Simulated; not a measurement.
# GdTl3: a relaxation

Aim: for GdTl3, relax the bulk.

Method: DFT PBE+U, scalar-relativistic, plane waves, PAW.

1 further run of the same task is left out (set aside as unsound or not needed).

## Step 1: The structure to begin with

The structure is cubic, space group Pm-3m (No. 221). The conventional cell has a = 4.690 Å, b = 4.690 Å, c = 4.690 Å, α = 90.00°, β = 90.00°, γ = 90.00°. Around Gd (site symmetry m-3m) lie 12 Tl at 3.32 Å. Around Tl (site symmetry 4/mmm) lie 4 Gd at 3.32 Å and 8 Tl at 3.32 Å.

As a file:

```xyz
4
Lattice="4.6900 0.0000 0.0000 0.0000 4.6900 0.0000 0.0000 0.0000 4.6900" Properties=species:S:1:pos:R:3 pbc="T T T"
Gd    0.0000    0.0000    0.0000
Tl    0.0000    2.3450    2.3450
Tl    2.3450    2.3450    0.0000
Tl    2.3450    0.0000    2.3450
```

(A quick probe on a coarse mesh, which set the mesh and smearing, is not shown.)

## Step 3: Full relaxation

input.yaml

```yaml
crystal:
  lattice:
    - [4.6899983482, 0.0, 0.0]
    - [0.0, 4.6899983482, 0.0]
    - [0.0, 0.0, 4.6899983482]
  atoms:
    - { symbol: Gd, position: [0.0, 0.0, 0.0], spin: 7.84 }
    - { symbol: Tl, position: [0.0, 0.5, 0.5] }
    - { symbol: Tl, position: [0.5, 0.5, 0.0] }
    - { symbol: Tl, position: [0.5, 0.0, 0.5] }
basis:
  ecutwfc: 420
kpoints:
  mp_grid: { grid: [10, 10, 10] }
hamiltonian:
  xc: pbe
  hubbard: { sites: [{ species: Gd, l: f, u_eff: 6.0 }] }
scf:
  occupations: { method: gaussian, width: 0.1 }
  lower_state_search: "off"
output:
  forces: true
  stress: true
  eigenvalues: true
  populations: true
magnetization:
  spin_polarized: true
relax:
  adjacent_minimum: "off"
  f_tol: 0.005
  max_steps: 80
  cell: { stress_tol: 0.05 }
checkpoint:
  read: start.run
  write: ck
  compress: false
  write_wavefunctions: false
  write_every: 100000
```

On the command line:

```console
$ dft run input.yaml --threads 4 --pin off --max-ram 10240MiB --backend cpu --events-out ev --progress --plain --runs-dir out
```

**Question.** What will these runs give? Wanted: bulk: relaxed cell; bulk: volume; bulk: total moment.

The runs gave:

| quantity | value |
| --- | --- |
| bulk: relaxed cell | a = 4.804 Å, b = 4.804 Å, c = 4.804 Å, α = 90.00°, β = 90.00°, γ = 90.00° |
| bulk: space group (0.01 Å) | Pm-3m (No. 221) |
| bulk: volume | 27.71 Å³/atom |
| bulk: total moment | 7.26 μB/cell |

**Reading.** The bulk cell grew by 7.4 % in volume on relaxing. The magnetic state reached may not be the lowest one. Spin-orbit coupling is left out for Gd, Tl.

Wall times: PBE+U single point (4 atoms), 3.1 s; PBE+U cell relaxation (4 atoms), 41 s; PBE+U relaxation (8 atoms), 2.2 min. They ran on 4 threads of Arm Neoverse V1. Each time covers all that its run computed. The hosts were shared with other jobs. The program was a development build.
